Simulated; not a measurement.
**subCu2O2Se2Sr2Znsg139n9: the cell at several levels of theory**

One table from this session's results is given with a row withheld; the runs are named, their logs left out.

Program: an electronic-structure code. PAW datasets, plane waves, zero pressure. Computed at 0 K without zero-point motion; spin polarisation is off.

### Starting point

The symmetry is I4/mmm (No. 139, tetragonal); conventional cell a = 4.056 Å, c = 18.273 Å, 16.70 Å³ an atom. Sr has 4 O at 2.64 Å; Zn has 4 O at 2.03 Å; Cu has 4 Se at 2.46 Å; Se has 4 Cu at 2.46 Å; O has 2 Zn at 2.03 Å and 4 Sr at 2.64 Å.

Coordinates:

```xyz
9
Lattice="-2.0281 2.0281 9.1364 2.0281 -2.0281 9.1364 2.0281 2.0281 -9.1364" Properties=species:S:1:pos:R:3 pbc="T T T"
Sr    0.0000    0.0000   10.8246
Sr    0.0000    0.0000    7.4481
Zn    0.0000    0.0000    0.0000
Cu    2.0281    0.0000    4.5682
Cu    0.0000    2.0281    4.5682
Se    0.0000    0.0000   15.0941
Se    0.0000    0.0000    3.1786
O     2.0281    0.0000    0.0000
O     0.0000    2.0281    0.0000
```

The first run:

File input.yaml:

```yaml
crystal:
  lattice:
    - [-2.0281, 2.0281, 9.13635]
    - [2.0281, -2.0281, 9.13635]
    - [2.0281, 2.0281, -9.13635]
  atoms:
    - { symbol: Sr, position: [0.59239, 0.59239, 0.0] }
    - { symbol: Sr, position: [0.40761, 0.40761, 0.0] }
    - { symbol: Zn, position: [0.0, 0.0, 0.0] }
    - { symbol: Cu, position: [0.25, 0.75, 0.5] }
    - { symbol: Cu, position: [0.75, 0.25, 0.5] }
    - { symbol: Se, position: [0.826046, 0.826046, 0.0] }
    - { symbol: Se, position: [0.173954, 0.173954, 0.0] }
    - { symbol: O, position: [0.0, 0.5, 0.5] }
    - { symbol: O, position: [0.5, 0.0, 0.5] }
kpoints:
  mp_grid: { grid: [8, 8, 8] }
hamiltonian:
  xc: pbe
scf:
  occupations: { method: fermi_dirac, width: 0.02 }
relax:
  f_tol: 0.005
  cell: {}
```

Run with:

```
> dft run input.yaml --threads 8 --pin off --max-ram 20275MiB --backend cpu --events-out ev --progress --plain --runs-dir out
```

Among the steps run: PBE: cell and atoms; r2SCAN: cell and atoms; PBEsol: cell and atoms; Relaxing with LDA.

One of the session's tables, all rows but one given; the rest of the session is left out.

```
 level  a (Å)   c (Å)  volume (Å³/atom)
   PBE      ?       ?                 ?
r2SCAN  4.051  18.440            16.808
PBEsol  4.029  18.089            16.310
   LDA  3.982  17.822            15.700
```

**Question.** Estimate the row for PBE.

The run gave: a (Å): 4.091; c (Å): 18.557; volume (Å³/atom): 17.258. In the column «a (Å)» it is the highest.

The first relaxation changed the volume by +3.3 % from the start. LDA gives the smallest cell and PBE the largest; they differ by 9.9 % in volume, a mean of 3.2 % in length.

Wall times with 9 atoms in the input: LDA relaxation, 51 s; PBE relaxation, 58 s; PBEsol relaxation, 60 s; r2SCAN relaxation, 82 s. They ran on 8 threads of Arm Neoverse V1. Each time covers all that its run computed. The hosts were shared, so the times are rough. The program was a development build.
